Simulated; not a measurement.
An input (plane waves, PAW) for PbFCl-type LaOF that has something wrong with it:

```yaml
crystal:
  lattices:
    - [4.0402892615, 0.0, 0.0]
    - [0.0, 4.0402892615, 0.0]
    - [0.0, 0.0, 6.0184610688]
  atoms:
    - { symbol: La, position: [0.5, 0.0, 0.2051379086] }
    - { symbol: La, position: [0.0, 0.5, 0.7948620914] }
    - { symbol: O, position: [0.0, 0.0, 0.0] }
    - { symbol: O, position: [0.5, 0.5, 0.0] }
    - { symbol: F, position: [0.5, 0.0, 0.6079495055] }
    - { symbol: F, position: [0.0, 0.5, 0.3920504945] }
basis:
  ecutwfc: 420
  ecutrho_ratio: 4
kpoints:
  mp_grid: { grid: [6, 6, 4] }
hamiltonian:
  xc: pbe
scf:
  occupations: { method: gaussian, width: 0.05 }
  max_iter: 75
output:
  forces: true
  stress: true
magnetization:
  noncollinear: true
  spin_orbit: true
```

Launched as:
```sh
dft run input.yaml --threads 4 --pin off --max-ram 8192MiB --backend cpu --events-out ev --progress --plain --runs-dir out
```

Problem. What is wrong with it?

Solution. A misspelt key. Against the sound input: crystal.lattice: "lattice" → "lattices" (the cap on iterations is only a precaution).

What the program printed:

```
Error: YAML parse error: error: line 2 column 3: unknown field `lattices`, expected one of checkpoint, saddle_side, structure_sha256, lattice, periodic, space_group, setting, atoms, reduce_to_primitive, conventional_axes, supercell, defects, symmetry, host
```

The input was refused before any iteration. Cost: 0.02 s on 4 threads of Arm Neoverse V1, on a shared host, peak memory 0.018 GiB. The run before the change (PBE with spin–orbit coupling, 420 eV, 6×6×4 mesh) gave:

| run | P (GPa) | gap on the mesh (eV) | cell moment (μB) | largest force component (eV/Å) |
| --- | --- | --- | --- | --- |
| sound | 0.0 | 4.43 | 0.00 (no moment typed) | 0.010 |

The Crystallography Open Database holds a cell of this formula and space group, from which this one stands far in volume, proportions or bonds. The database's entry of this formula in the relaxed cell's space group, P4/nmm, has axes of 4.085 × 4.085 × 5.830 Å and 16.21 Å³/atom (2015), the relaxed one 4.040 × 4.040 × 6.018 Å and 16.37.

Of that run: Semilocal functionals underestimate band gaps, commonly by a third or more.
